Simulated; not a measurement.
The elements of this relaxed trial crystal are hidden behind letters.

```
lattice vectors (Å)
   4.3016   -4.4463    0.0000
   4.3016    4.4463    0.0000
   0.0000    0.0000    5.0394
fractional positions
X 0.0000 0.5000 0.7485
X 0.5000 0.0000 0.2515
X 0.0000 0.0000 0.5000
Z 0.5000 0.5000 0.0000
Q 0.8355 0.3476 0.2449
Q 0.3476 0.8355 0.7551
Q 0.1645 0.6524 0.2449
Q 0.6524 0.1645 0.7551
Q 0.6529 0.6529 0.5000
Q 0.1610 0.1610 0.0000
Q 0.3471 0.3471 0.5000
Q 0.8390 0.8390 0.0000
```

These are results of DFT PBE, scalar-relativistic, plane waves, PAW, not measurements. The final run on the 12-atom cell used 420 eV, a Γ-centred 6×6×8 mesh, 0.10 eV smearing and no spin polarisation.

* Space group: C222 (No. 21)
* Conventional cell: a = 8.603 Å, b = 8.893 Å, c = 5.039 Å
* Volume per atom: 16.06 Å³
* Density: 4.71 g/cm³
* Energy over the elements: −0.55 eV/atom
* Gap on the 6×6×8 mesh of the 12-atom cell: 0 eV (a metal)

Energies are uncorrected and count from the elements' standard states at the same level.

Question: X is a d-block element of period 5, Z is a d-block element of period 4 and Q is a p-block element of period 3. Which elements are they?

Answer: X = Zr, Z = Ti, Q = Si, so the formula is Zr3TiSi8. Density times volume gives a mean mass of 4.71 × 16.06/1.6605 = 45.6 u per atom, and this set has 45.5 u. Zr on a site of symmetry 2 is surrounded by 4 Si at 2.67–2.68 Å, 6 Si at 2.85–2.94 Å, 2 Zr at 3.34 Å and 2 Ti at 3.34 Å; Ti has 4 Si at 2.62 Å, 6 Si at 2.84–2.92 Å and 4 Zr at 3.34 Å; Si on a site of symmetry 1 has 3 Si at 2.58–2.73 Å, 1 Ti at 2.62 Å, 4 Zr at 2.73–2.94 Å, 2 Si at 2.93–3.02 Å and 4 Si at 3.28–3.42 Å; 3 more sites not described. Other sets within the hints have nearly the same mass, so mass alone doesn't settle it; this one was computed.

A later test with randomly moved atoms came back to the same energy, though modes that don't fit the test's cell weren't probed.

Wall-clock times with 12 atoms in the input, where recorded: PBE single point (2 runs), 3.2 to 12 s each; PBE cell relaxation (2 runs), 16 to 47 s each. They ran on 4 threads of Intel Xeon 6975P-C (Granite Rapids). Launch command: `dft run input.yaml --threads 4 --pin off --max-ram 8192MiB --backend cpu --events-out ev --progress --plain --runs-dir out`. Each time covers all that its run computed. The hosts were shared with other jobs. The program was a development build.
